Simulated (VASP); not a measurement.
Set up this calculation in VASP 6.6.1, as the native input.

```yaml
Task: single point
Functional: PBE
Potentials_or_basis: VASP PAW PBE potentials, release 64 (Ge_d, Se)
Cutoff: 520 eV
k_mesh: 3 × 6 × 2
Occupations: gaussian, width 0.15 eV
Spin: no spin polarisation
Further_INCAR_settings: PREC = Normal; LREAL = Auto; ALGO = Fast; EDIFF = 1e-05
```

The structure of GeSe2 lies in POSCAR:

```
GeSe2
1.0
    7.4578400000      0.0000000000      0.0000000000
    0.0000000000      3.7289200000      0.0000000000
    0.0000000000      0.0000000000     12.2894100000
Ge Se
4 8
Direct
    0.0000000000      0.0000000000      0.5000000000
    0.5000000000      0.0000000000      0.5000000000
    0.2500000000      0.5000000000      0.0000000000
    0.7500000000      0.5000000000      0.0000000000
    0.0000000000      0.5000000000      0.3751320000
    0.5000000000      0.5000000000      0.3751320000
    0.2500000000      0.0000000000      0.6248680000
    0.7500000000      0.0000000000      0.6248680000
    0.0000000000      0.5000000000      0.8751320000
    0.5000000000      0.5000000000      0.8751320000
    0.2500000000      0.0000000000      0.1248680000
    0.7500000000      0.0000000000      0.1248680000
```

The cell was built by a generator and needn't be a form met in nature.

The input as run:

INCAR

```
PREC = Normal
ENCUT = 520
EDIFF = 1E-5
ISMEAR = 0
SIGMA = 0.15
LREAL = Auto
LASPH = T
NELM = 80
ALGO = Fast
ISIF = 2
LWAVE = F
LCHARG = F
GGA = PE
```

KPOINTS

```
regular mesh
0
Gamma
  3 6 2
```

Potentials or basis: VASP PAW PBE potentials, release 64 (Ge_d, Se).

The run is started by

```console
$ cat potpaw_PBE.64/Ge_d/POTCAR potpaw_PBE.64/Se/POTCAR > POTCAR
$ mpirun -np 1 vasp_std > vasp.out
```

It gave:

```yaml
Pressure: 0.1 GPa
Band_gap_on_the_k_mesh: none (metal or under the smearing width)
```

Caveat: this functional lacks dispersion, which binds the layers, so the pressure and a relaxed spacing across them are unreliable.

Wall time 110 s on 1 thread of Intel(R) Xeon(R) Platinum 8559C (Emerald Rapids) (shared host), peak memory 0.37 GiB.
